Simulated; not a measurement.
**A sheet of HfS$_{2}$ under strain**

A free-standing layer, 3 atoms in a cell of 3.618 × 3.618 Å at 120° (1T type), 2.91 Å between its outer nuclei, the layer of the known bulk crystal. The program: PBE+D3(BJ), PAW, 420 eV, 12×12×1 mesh. It is strained by x per cent equally along both axes, atoms relaxed; y is the tensile stress along x per length. The small cell can't ripple, as a free sheet would under compression.

```tsv
x (%)	y (N/m)
-4.0	-4.61
-2.0	-2.11
0.0	0.01
2.0	1.80
4.0	3.29
7.0	?
```

Fit y = c1 x + c2 x² to the other rows, give the stiffness, and predict the missing row.

Least squares on the rows shown. y = 0.9855 x − 0.04110 x². The stiffness C11 + C12 is 100 c1 = 99 N/m, and the parabola would peak at x = 12 %, far outside the rows, so that is no strength. At x = 7.0 the fit asked for gives 4.88 N/m. The run gave 5.12 N/m, so the fit is 0.24 N/m too low, 2.5 % of the span of the series, against an rms of 0.01 N/m on the fitted rows. The row lies outside the fitted range. With a term in x³ added, a fit to the same known rows predicts 5.09 N/m, so most of the miss is curvature that the known rows already hold.

Spin–orbit coupling is left out, which can shift energies with elements as heavy as these.

Wall-clock times with 3 atoms in the input, where recorded: PBE+D3(BJ) cell relaxation, 51 s; PBE+D3(BJ) relaxation (5 runs), 49 to 68 s each. They ran on one thread of AMD EPYC 7R43 (Zen 3). The times give a sense of scale, and aren't a controlled comparison. The hosts were shared with other jobs. The program was a development build.
